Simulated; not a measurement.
Method: DFT PBE, scalar-relativistic, plane waves, PAW. Settings: cutoff 420 eV, Γ-centred meshes spaced at most about 0.3 Å⁻¹, and about 0.25 Å⁻¹ or finer for metals (2π included), Gaussian smearing. Spin is collinear.

Temperature and zero-point effects are left out.

Question: Which of these relaxed structures of MnSi4 is the lowest in energy?
A.
(parallel moments up to 2.5 μB)
```
Mn Si
1.0
     2.62645    0.00000    0.00000
    -1.31323    2.27458    0.00000
     0.00000    0.00000   12.41338
Mn Si
1 4
Direct
  0.00000 0.00000 0.00000
  0.00000 0.00000 0.40004
  0.00000 0.00000 0.59996
  0.00000 0.00000 0.80427
  0.00000 0.00000 0.19573
```

B.
(parallel moments up to 3.5 μB)
```
Mn Si
1.0
     5.07947    0.00000    0.00000
    -2.53974    4.39895    0.00000
     0.00000    0.00000    4.63555
Mn Si
1 4
Cartesian
  0.0000 0.0000 2.3178
  2.5397 0.0000 0.0000
  -1.2699 2.1995 0.0000
  1.2699 2.1995 0.0000
  0.0000 0.0000 0.0000
```

Answer: A. The other, B, lies 0.45 eV/atom higher. Forms: A P6/mmm; B P6/mmm. Counting Si atoms around Mn (those within 1.25 times the shortest such distance or 1.15 times the sum of covalent radii): A has Mn 2; B has Mn 2. A and B both hold Si–Si nets. Both come from invented guesses. The lowest form computed isn't among them: it has space group Im-3m (No. 229), 14.9 Å³/atom and lies 0.35 eV/atom below the best shown. Even the lowest of the cells shown lies +0.46 eV/atom against the elements.

Another magnetic order may lie lower. Cells relaxed within their symmetry can be saddle points. Some types were kept out of the candidates beforehand, so the set may lack a known form.
